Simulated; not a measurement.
All numbers below come from DFT PBE, scalar-relativistic, plane waves, PAW. Settings: cutoff 420 eV, Γ-centred meshes spaced at most about 0.3 Å⁻¹, and about 0.25 Å⁻¹ or finer for metals (2π included), Gaussian smearing. No spin polarisation.

All energies are static (0 K, no zero-point motion).

Two relaxed structures of BaHf3H2:

1.

```cif
data_structure
_symmetry_space_group_name_H-M 'P6/mmm'
_symmetry_Int_Tables_number 191
_cell_length_a 6.3744
_cell_length_b 6.3744
_cell_length_c 3.0773
_cell_angle_alpha 90.000
_cell_angle_beta 90.000
_cell_angle_gamma 120.000
_cell_volume 108.29
loop_
_atom_site_label
_atom_site_type_symbol
_atom_site_symmetry_multiplicity
_atom_site_Wyckoff_symbol
_atom_site_fract_x
_atom_site_fract_y
_atom_site_fract_z
_atom_site_occupancy
Ba1 Ba 1 a 0.00000 0.00000 0.00000 1
Hf1 Hf 3 g 0.50000 0.00000 0.50000 1
H1 H 2 c 0.33333 0.66667 0.00000 1
```

2.

```cif
data_structure
_symmetry_space_group_name_H-M 'I4/mmm'
_symmetry_Int_Tables_number 139
_cell_length_a 4.9201
_cell_length_b 4.9201
_cell_length_c 8.8860
_cell_angle_alpha 90.000
_cell_angle_beta 90.000
_cell_angle_gamma 90.000
_cell_volume 215.11
loop_
_atom_site_label
_atom_site_type_symbol
_atom_site_symmetry_multiplicity
_atom_site_Wyckoff_symbol
_atom_site_fract_x
_atom_site_fract_y
_atom_site_fract_z
_atom_site_occupancy
Ba1 Ba 2 a 0.00000 0.00000 0.00000 1
Hf1 Hf 4 d 0.00000 0.50000 0.25000 1
Hf2 Hf 2 b 0.50000 0.50000 0.00000 1
H1 H 4 c 0.00000 0.50000 0.00000 1
```

Question: Which is lower in energy, and by how much?

Answer: Cell 2 is lower, by 124 meV/atom. Cell 1 has space group P6/mmm (No. 191), 18.0 Å³/atom and no gap on its mesh; cell 2 has space group I4/mmm (No. 139), 17.9 Å³/atom and no gap. Counting H atoms around Ba and Hf (those within 1.25 times the shortest such distance or 1.15 times the sum of covalent radii, 1.27 where that leaves under three; the shortest distance is added where it exceeds 1.18 times the sum of covalent radii; a slash parts the counts of unlike sites), cell 1 has Ba 6 from 3.7 Å, Hf 4 and cell 2 has Ba 4, Hf 2/4. Even the lower one lies +0.25 eV/atom against the reference forms of the elements (uncorrected), so neither is stable at this level. In cell 1, Ba has 2 Ba at 3.08 Å and 12 Hf at 3.54 Å; Hf has 4 H at 2.40 Å, 6 Hf at 3.08–3.19 Å and 4 Ba at 3.54 Å; H is surrounded by 6 Hf at 2.40 Å. In cell 2, around Ba lie 4 H at 2.46 Å and 12 Hf at 3.31–3.48 Å; around Hf on a site of symmetry -4m2 lie 2 H at 2.22 Å, 4 Ba at 3.31 Å and 8 Hf at 3.31–3.48 Å; around H lie 2 Hf at 2.22 Å, 2 Ba at 2.46 Å and 2 Hf at 2.46 Å; 1 more site not described. Both come from invented guesses.

These runs have no spin–orbit coupling, which can matter for Hf. With hydrogen, zero-point motion can shift such differences by 10 meV/atom or more. Cells relaxed within their symmetry can be saddle points.
